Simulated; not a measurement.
Single points with LDA, PAW, spin-restricted, at the geometries given.

Question: Which of them gave these results: no gap, pressure -5.2 GPa, largest force 0.00 eV/Å, largest positive Bader charge +0.69 e?
A.
Ti3Pd (420 eV, 8×8×9 mesh on the cell that ran, as a rule the primitive one, fermi-dirac 0.1 eV)
```cif
data_structure
_symmetry_space_group_name_H-M 'P4/mmm'
_symmetry_Int_Tables_number 123
_cell_length_a 4.1805
_cell_length_b 4.1805
_cell_length_c 3.6135
_cell_angle_alpha 90.000
_cell_angle_beta 90.000
_cell_angle_gamma 90.000
_cell_volume 63.15
loop_
_atom_site_label
_atom_site_type_symbol
_atom_site_symmetry_multiplicity
_atom_site_Wyckoff_symbol
_atom_site_fract_x
_atom_site_fract_y
_atom_site_fract_z
_atom_site_occupancy
Ti1 Ti 1 c 0.50000 0.50000 0.00000 1
Pd1 Pd 1 a 0.00000 0.00000 0.00000 1
Ti2 Ti 2 e 0.00000 0.50000 0.50000 1
```
B.
NaLiSi (420 eV, 5×5×5 mesh on the cell that ran, as a rule the primitive one, cold 0.0303 eV)
```
CELL_PARAMETERS angstrom
-0.01584 3.17575 3.19588
3.13186 -0.00409 3.18412
3.14028 3.17242 -0.01252
ATOMIC_POSITIONS crystal
Na 0.99851 0.99651 0.99067
Li 0.49165 0.51570 0.50226
Si 0.23348 0.26972 0.22417
```
C.
SrLi2Sb2 (420 eV, 4×3×3 mesh on the cell that ran, as a rule the primitive one, methfessel-paxton 0.2736 eV)
```
CELL_PARAMETERS angstrom
-0.03326 5.05816 0.01384
-0.08530 0.02127 7.60035
8.14413 2.46447 -3.88333
ATOMIC_POSITIONS crystal
Sb 0.00895 0.30223 0.99236
Sb 0.98469 0.66619 0.98229
Sb 0.26769 0.21080 0.41809
Sb 0.70458 0.75360 0.55812
Sr 0.37208 0.63977 0.26172
Sr 0.63811 0.35213 0.74645
Li 0.83551 0.38074 0.36912
Li 0.17788 0.01410 0.63322
Li 0.81789 0.96345 0.34072
Li 0.21353 0.62894 0.63146
```

Answer: A. The others gave SrLi2Sb2: no gap, -3.9 GPa; NaLiSi: no gap, 2.1 GPa.

Origins: SrLi2Sb2, a cell with a point defect; NaLiSi, a cell with a point defect; Ti3Pd, a known structure type with other elements, at an estimated volume. Caveats for one or more cells: the k mesh is coarse if the cell is a metal; wide smearing; many states at the Fermi level without spin polarisation, so a magnetic state may lie lower.

Cost: 3 timed runs behind this (inputs of 3 to 10 atoms) needed 5.7 to 23 s of wall time each, on 1 to 2 threads (processor not recorded). The program was a development build.
